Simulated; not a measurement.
## How far do frozen cores hold at 0.4 of the volume?

The program under PBE, scalar-relativistic: all-electron LAPW against the default frozen-core PAW files and norm-conserving files, on the same cells and meshes. Each crystal is compressed to 0.4 of its own relaxed volume, with k spacings near 0.17 Å⁻¹ and smearing of 0.05 to 0.1 eV; spin polarisation is left out. The structure types needn't be the stable ones.

For which of Cd (bcc), K (sc), Nb (fcc), TiSi (CsCl) does the PAW pressure depart most from LAPW, and by how much?

Nb (fcc), by -0.28 %. All values:

```json
{"crystal": "Cd (bcc)", "V (Å³/atom)": "9.36", "P LAPW (GPa)": "457.6", "PAW − LAPW (%)": "-0.04", "energy rise, PAW − LAPW (meV/atom)": "1", "norm-conserving − LAPW (%)": "0.12"}
{"crystal": "K (sc)", "V (Å³/atom)": "31.86", "P LAPW (GPa)": "12.18", "PAW − LAPW (%)": "-0.01", "energy rise, PAW − LAPW (meV/atom)": "0", "norm-conserving − LAPW (%)": "-0.02"}
{"crystal": "Nb (fcc)", "V (Å³/atom)": "7.51", "P LAPW (GPa)": "759.3", "PAW − LAPW (%)": "-0.28", "energy rise, PAW − LAPW (meV/atom)": "-24", "norm-conserving − LAPW (%)": "-0.20"}
{"crystal": "TiSi (CsCl)", "V (Å³/atom)": "6.04", "P LAPW (GPa)": "642.9", "PAW − LAPW (%)": "-0.19", "energy rise, PAW − LAPW (meV/atom)": "-5", "norm-conserving − LAPW (%)": "-0.06"}
```

Cost: 73 timed runs behind this took 1.3 to 26 s of wall time each (median 3.5 s), on one thread of Arm Neoverse V1 or Arm Neoverse V2. Launch command: `dft run input.yaml --threads 1 --pin off --max-ram 2048MiB --backend cpu --events-out ev --progress --plain --runs-dir out`. The hosts were shared with other jobs. The program was a development build.
